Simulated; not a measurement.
# YbMn₂Ge₂ (ThCr2Si2-type structure)

The computed numbers are results of PBE+U (U_eff = 6 eV on Yb 4f), scalar-relativistic (collinear spin) in a plane-wave PAW code at 420 eV, 8×8×8 k-mesh, Gaussian smearing of 0.05 eV. The datasets are the program's generated set soft_2.

```xyz
5
Lattice="-1.9913 1.9913 5.4843 1.9913 -1.9913 5.4843 1.9913 1.9913 -5.4843" Properties=species:S:1:pos:R:3 pbc="T T T"
Yb    0.0000    0.0000    0.0000
Mn    0.0000    1.9913    2.7421
Mn    1.9913    0.0000    2.7421
Ge    0.0000    0.0000    4.1374
Ge    0.0000    0.0000    6.8311
```

The Crystallography Open Database holds a cell of this formula and space group, from which this one stands far in volume, proportions or bonds. The database's entry of this formula in the relaxed cell's space group, I4/mmm, has axes of 4.043 × 4.043 × 10.941 Å and 17.89 Å³/atom (2000), the relaxed one 3.983 × 3.983 × 10.969 Å and 17.40.

Magnetic state: ferromagnetic, site spin moments Mn 2.23; Ge -0.08 μB.

Cell and atoms are those of this level's equilibrium.

The cell has space group I4/mmm (read at 0.01 Å). In it the stress is -0.08, -0.08, -0.08, 0.00, 0.00, 0.00 GPa and the largest force component 0.006 eV/Å. Each change below starts from this cell, without further relaxation. Stress is in GPa, positive in compression, in the order xx, yy, zz, yz, xz, xy; energies are counted from the cell above and are free energies with the smearing's entropy, which match forces and stress in a metal.

What happens when atom 4 (Ge) is moved by 0.20 Å along x?

The energy changes by 189.9 meV per cell, and the force on it along the shift is -1.927 eV/Å (−F/u = 9.63 eV/Å²). Stress: 1.00, 0.21, 1.04, 0.00, -2.65, 0.00. Spin moments: Mn 2.25, 2.13; Ge -0.07, -0.08 μB.
```tsv
atom	Fx (eV/Å)	Fy	Fz
Yb1	0.369	0.000	0.073
Mn2	0.060	0.000	0.016
Mn3	1.450	0.000	-0.390
Ge4	-1.927	0.000	0.320
Ge5	0.048	0.000	-0.020
```

What stress follows from an engineering strain of 1 % in yy, atoms carried along?

-0.64, -1.81, -0.70, 0.00, 0.00, 0.00 GPa; the energy changes by 5.1 meV per cell.
| atom | Fx (eV/Å) | Fy | Fz |
| --- | --- | --- | --- |
| Yb1 | 0.000 | 0.000 | 0.000 |
| Mn2 | 0.000 | 0.000 | 0.066 |
| Mn3 | 0.000 | 0.000 | -0.066 |
| Ge4 | 0.000 | 0.000 | -0.064 |
| Ge5 | 0.000 | 0.000 | 0.064 |
The change of the stress over the strain gives a clamped-atom stiffness of about 173 GPa for this component, a secant value that lies under the elastic constant in tension and over it in compression, by several per cent for each per cent of strain.
In a harmonic crystal the energy would rise by V(½Cε² − σ₀ε), with σ₀ the stress of the unstrained cell, = 5.1 meV, which matches.

With a Hubbard U or exact exchange the result depends on the state in which the open shell ends, and a lower one can't be excluded. These numbers lack spin–orbit coupling. Site moments are of spin, integrated over atomic spheres. Outside insulating oxides and halides a U of this size tends to overlocalise the f electrons and swell the cell by several per cent or more; the magnetism that it makes in a metal isn't a prediction either.

Time and hardware: 3 timed runs behind this (inputs of 5 atoms) took 32 to 83 s of wall time each, on 4 threads of Arm Neoverse V2. Launch command: `dft run input.yaml --threads 4 --pin off --max-ram 7168MiB --backend cpu --events-out ev --progress --plain --runs-dir out`. The hosts were shared with other jobs. The program was a development build.
